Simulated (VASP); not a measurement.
Input of a VASP 6.6.1 run:

Contents of POSCAR:

```
Ti
1.0
    1.5411757711      0.8897982463      1.9901651829
   -1.5411757711      0.8897982463      1.9901651829
    0.0000000000     -1.7795964925      1.9901651829
Ti
1
Direct
    0.0000000000      0.0000000000      0.0000000000
```

The input INCAR.step1:

```
PREC = Accurate
ENCUT = 600
ISMEAR = 0
SIGMA = 0.1
LREAL = F
LASPH = T
NELM = 100
GGA = PE
ALGO = Normal
EDIFF = 1E-4
LWAVE = T
LCHARG = F
```

INCAR.step2

```
PREC = Accurate
ENCUT = 600
EDIFF = 1E-6
ISMEAR = 0
SIGMA = 0.1
LREAL = F
LASPH = T
NELM = 100
ALGO = Normal
ISIF = 3
LWAVE = F
LCHARG = F
METAGGA = R2SCAN
LMIXTAU = T
IBRION = 2
NSW = 90
EDIFFG = -0.04
ISTART = 1
```

KPOINTS

```
regular mesh
0
Gamma
  9 9 9
```

Potentials or basis: VASP PAW PBE potentials, release 64 (Ti_sv).

Run with:

```console
$ cat potpaw_PBE.64/Ti_sv/POTCAR > POTCAR
$ cp INCAR.step1 INCAR
$ mpirun -np 1 vasp_std > vasp.out
$ cp INCAR.step2 INCAR
$ mpirun -np 1 vasp_std > vasp.out
```

Task: What does it give for the space group after relaxing (to 0.05 Å)?

Result: Fm-3m (No. 225).

Task: Predict the relaxed cell.

Result: a = 2.909 Å, b = 2.909 Å, c = 2.909 Å, α = 60.12°, β = 60.12°, γ = 60.12°.

Final structure:
```xyz
1
Lattice="1.4570 0.8412 2.3726 -1.4570 0.8412 2.3726 0.0000 -1.6824 2.3726" Properties=species:S:1:pos:R:3 pbc="T T T"
Ti    0.0000    0.0000    0.0000
```

Run time: the r2SCAN cell relaxation behind this took 3.6 min on one MPI rank of Intel Xeon Platinum 8488C (Sapphire Rapids). The host was shared with other jobs.
